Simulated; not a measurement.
# SrLu4Ir3, before and after

The cell of SrLu4Ir3 is invented: species swapped into a database cell of KCu4Se3 (P4/mmm, No. 123), with Sr on the K sites, Lu on the Cu sites and Ir on the Se sites. Its size is a rough estimate.

start:

Space group P4/mmm (No. 123). a = 3.980 Å, b = 3.980 Å, c = 9.626 Å, α = 90.00°, β = 90.00°, γ = 90.00°
| atom | site | symmetry | x | y | z |
| --- | --- | --- | --- | --- | --- |
| Sr | 1d | 4/mmm | 0.5000 | 0.5000 | 0.5000 |
| Lu | 4i | 2mm. | 0.0000 | 0.5000 | 0.1615 |
| Ir | 1c | 4/mmm | 0.5000 | 0.5000 | 0.0000 |
| Ir | 2g | 4mm | 0.0000 | 0.0000 | 0.3011 |

All numbers below come from an electronic-structure code, DFT PBE, scalar-relativistic, plane waves, PAW. Cutoff 420 eV, Gaussian smearing, Γ-centred meshes. Cell and atoms relax first on a coarse mesh, the cell is then made exact in the group found at 0.06 to 0.08 Å, and last on a converged mesh; the steps can't lower the symmetry of their start. No spin polarisation.

end:

Space group P4/mmm (No. 123). a = 4.615 Å, b = 4.615 Å, c = 9.317 Å, α = 90.00°, β = 90.00°, γ = 90.00°
```
atom  site  symmetry       x       y       z
  Sr    1d     4/mmm  0.5000  0.5000  0.5000
  Lu    4i      2mm. 0.0000  0.5000  0.1835
  Ir    1c     4/mmm  0.5000  0.5000  0.0000
  Ir    2g       4mm  0.0000  0.0000  0.3592
```

The symmetry stays P4/mmm (No. 123). The volume per atom grows by 30.2 %, from 19.1 to 24.8 Å³. The shortest distance goes from 2.40 Å (Lu–Ir) to 2.62 Å (Ir–Ir). The ratio c/a of the conventional cell changes by a factor of 0.83.

```
Volume per atom                          : 24.81 Å³
Density                                  : 11.41 g/cm³
Formation energy                         : −0.67 eV/atom
Gap on the 8×8×4 mesh of the 8-atom cell : 0 eV (a metal)
```

The zero of energy is the elements' standard structures at the same level; no fitted shifts are applied. A negative formation energy is needed for stability but isn't enough: competing phases decide.

The last run used Gaussian smearing of 0.10 eV. Spin–orbit coupling, which can matter for Ir, is left out. Symmetry constrained the relaxation, so the result can be a saddle point.

Wall-clock times with 8 atoms in the input, where recorded: PBE single point, 1.8 min; PBE cell relaxation (2 runs), 7.5 to 9.8 min each. They ran on one thread of Intel Xeon at 2.5 GHz (Skylake/Cascade Lake). Launch command: `dft run input.yaml --threads 1 --pin off --max-ram 2560MiB --backend cpu --events-out ev --progress --plain --runs-dir out`. This isn't a like-for-like benchmark. The hosts were shared, and the program was a development build.
